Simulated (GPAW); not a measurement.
# TaP in GPAW: convergence with smearing width (eV)

Input of the first run (smearing width (eV) 0.5); the others differ in this setting and in those tied to it:

Contents of run.py:

```python
from ase.dft.bandgap import bandgap
from ase.io import read, write
from ase.units import GPa
from gpaw import GPAW, PW

atoms = read('POSCAR')

calc = GPAW(mode=PW(600),
            xc='PBE',
            kpts={'size': (8, 8, 4), 'gamma': True},
            occupations={'name': 'methfessel-paxton', 'order': 0, 'width': 0.5},
            nbands=19,
            convergence={'density': 1e-05, 'energy': 1e-05},
            maxiter=100,
            txt='gpaw.txt')
atoms.calc = calc
energy = atoms.get_potential_energy()
forces = atoms.get_forces()
stress = atoms.get_stress()
calc.write('gs.gpw')
write('result.traj', atoms)
print(f'Energy: {energy:.6f} eV')
print('Forces (eV/A):')
print(forces.round(4))
print('Stress (GPa):', (stress / GPa).round(3))
print('Fermi level:', round(calc.get_fermi_level(), 4), 'eV')
print(f'Gap: {bandgap(calc)[0]:.4f} eV, direct: {bandgap(calc, direct=True)[0]:.4f} eV')
```

POSCAR

```
TaP
1.0
    2.9187007162      0.0000000000      0.0000000000
   -1.4593503581      2.5276689663      0.0000000000
    0.0000000000      0.0000000000      4.9506700000
Ta P
1 1
Direct
    0.0000000000      0.0000000000      0.5000000000
    0.0000000000      0.0000000000      0.0000000000
```

Potentials or basis: GPAW PAW data sets (gpaw-data 1.2.1), pw.

Launch:

```bash
$ OMP_NUM_THREADS=1 python run.py
```

The cell was built by a generator and needn't be a form met in nature.

Hardware: 1 thread of Arm Neoverse V1, with other jobs on the host.

Question: The values tried are 0.5, 0.3, 0.2, 0.15, 0.1, 0.05, 0.025, 0.01, loosest first. From which on does the energy stay within 1 meV/atom of the tightest run that finished?

Answer: From 0.2 on.

| smearing width (eV) | energy less the tightest run, at zero smearing (meV/atom) | pressure (GPa) | SCF cycles | CPU time (s) | peak memory (GiB) |
| --- | --- | --- | --- | --- | --- |
| 0.5 | 4.10 | 0.76 | 10 | 15 | 0.15 |
| 0.3 | 1.65 | 0.53 | 10 | 15 | 0.15 |
| 0.2 | 0.59 | 0.54 | 10 | 15 | 0.15 |
| 0.15 | 0.32 | 0.55 | 10 | 16 | 0.15 |
| 0.1 | 0.28 | 0.52 | 10 | 15 | 0.15 |
| 0.05 | 0.04 | 0.44 | 10 | 16 | 0.15 |
| 0.025 | -0.03 | 0.41 | 10 | 16 | 0.15 |
| 0.01 | 0.00 | 0.41 | 10 | 16 | 0.15 |

Against the tightest run, the pressure stays within 0.1 GPa from 0.05 on. Narrower smearing needs a denser k mesh, so at a fixed mesh the narrowest width isn't the most accurate. The tightest run that finished is the yardstick and may itself not be fully converged.

Spin-orbit coupling is left out, which matters for the levels of Ta.
